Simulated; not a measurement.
Energy ranking of Zn₂SbO₄ structures

Computed with DFT PBE, scalar-relativistic, plane waves, PAW. All cells share a 420 eV cutoff and Γ-centred k meshes spaced at most about 0.3 Å⁻¹ (about 0.25 or finer for metals, 2π included). No spin polarisation.

The zero of energy is the elements' standard structures at the same level (O₂ as a molecule); no fitted shifts are applied.

Temperature and zero-point effects are left out. Only the structures computed here compete, so a lower one can exist. For metals, differences of a few meV/atom aren't resolved. No dispersion correction is applied, so the spacing and binding between layers, chains or molecules are poorly described (R-3m, I4/mmm), and this can change margins and order among such cells. Spin–orbit coupling, which can matter for Sb, is left out. In R-3m, Pm, P-4m2, I4/mmm an odd number of electrons in the primitive cell allows no gap without spin; a larger cell or a magnetic state could open one. A magnetic state wasn't ruled out in cells without spin, among them R-3m, Pm, P-4m2, I4/mmm.

Invented guesses were relaxed alike, and ends that match in structure were merged. ΔE counts from the first row. Coordination counts O atoms around Sb and Zn (those within 1.25 times the shortest such distance or 1.15 times the sum of covalent radii, 1.27 where that leaves under three; a plus sign parts nearer from farther groups; a slash parts the counts of unlike sites). The ends were matched against large subsets of the Crystallography Open Database and the Materials Project, so a missing match doesn't prove that a structure is unreported.

```
#                         reached from     type and space group  atoms  Å³/atom      coordination  ΔE (meV/atom)  gap on mesh (eV)  in databases
1  a cell proposed by chemical analogy            Pbam (No. 55)     14     12.6        Zn 4, Sb 6              0              0.00      no match
2  a cell proposed by chemical analogy            Imma (No. 74)     14     12.7      Zn 4/6, Sb 6              4              0.00      no match
3  a cell proposed by chemical analogy  spinel, Fd-3m (No. 227)     14     12.4        Zn 6, Sb 4             32              0.00      no match
4                  K4CdAs2 type (R-3m)           R-3m (No. 166)      7     16.8      Zn 3+1, Sb 6            125              0.00      no match
5                      KV2S4 type (Pm)               Pm (No. 6)      7     13.1  Zn 2+2/3+1, Sb 4            144              0.00      no match
6                La2CoSb4 type (P-4m2)          P-4m2 (No. 115)      7     15.0        Zn 5, Sb 4            175              0.00      no match
7                          random cell         I4/mmm (No. 139)      7     12.8        Zn 4, Sb 8            283              0.00      no match
```

The first two are tied within the noise. The first: Space group Pbam (No. 55), orthorhombic, a = 5.258 Å, b = 9.860 Å, c = 3.406 Å. Zn has 4 O at 1.97–2.15 Å; around Sb lie 6 O at 2.08–2.20 Å; around O on its first site lie 2 Zn at 1.97 Å and 1 Sb at 2.08 Å; O on its second site has 2 Zn at 2.04–2.15 Å and 2 Sb at 2.20 Å. Its energy over the elements is −1.24 eV/atom. Whether it is stable depends on the other phases of the system, which aren't compared here. An observed structure of this formula, if there is one, may be missing.

```cif
data_structure
_symmetry_space_group_name_H-M 'Pbam'
_symmetry_Int_Tables_number 55
_cell_length_a 5.2579
_cell_length_b 9.8601
_cell_length_c 3.4062
_cell_angle_alpha 90.000
_cell_angle_beta 90.000
_cell_angle_gamma 90.000
_cell_volume 176.59
loop_
_atom_site_label
_atom_site_type_symbol
_atom_site_symmetry_multiplicity
_atom_site_Wyckoff_symbol
_atom_site_fract_x
_atom_site_fract_y
_atom_site_fract_z
_atom_site_occupancy
Zn1 Zn 4 h 0.98019 0.67450 0.50000 1
Sb1 Sb 2 a 0.50000 0.50000 0.00000 1
O1 O 4 g 0.18458 0.37212 0.00000 1
O2 O 4 h 0.35317 0.61798 0.50000 1
```

The second: Space group Imma (No. 74), orthorhombic, a = 6.162 Å, b = 6.480 Å, c = 8.879 Å. Zn on a site of symmetry mm2 has 4 O at 2.05–2.06 Å; around Zn on a site of symmetry 2/m lie 6 O at 2.15–2.23 Å; around Sb lie 6 O at 2.12–2.17 Å; O on its first site has 1 Zn at 2.06 Å, 2 Sb at 2.17 Å and 1 Zn at 2.23 Å; 1 more site not described. Counting O atoms around Sb and Zn, the first has Zn 4, Sb 6 and the second has Zn 4/6, Sb 6. Cells relaxed within their symmetry can be saddle points.

```cif
data_structure
_symmetry_space_group_name_H-M 'Imma'
_symmetry_Int_Tables_number 74
_cell_length_a 6.1623
_cell_length_b 6.4798
_cell_length_c 8.8788
_cell_angle_alpha 90.000
_cell_angle_beta 90.000
_cell_angle_gamma 90.000
_cell_volume 354.53
loop_
_atom_site_label
_atom_site_type_symbol
_atom_site_symmetry_multiplicity
_atom_site_Wyckoff_symbol
_atom_site_fract_x
_atom_site_fract_y
_atom_site_fract_z
_atom_site_occupancy
Zn1 Zn 4 e 0.00000 0.75000 0.35868 1
Zn2 Zn 4 c 0.75000 0.25000 0.25000 1
Sb1 Sb 4 a 0.00000 0.00000 0.00000 1
O1 O 8 i 0.26640 0.75000 0.49966 1
O2 O 8 h 0.00000 0.01942 0.23812 1
```
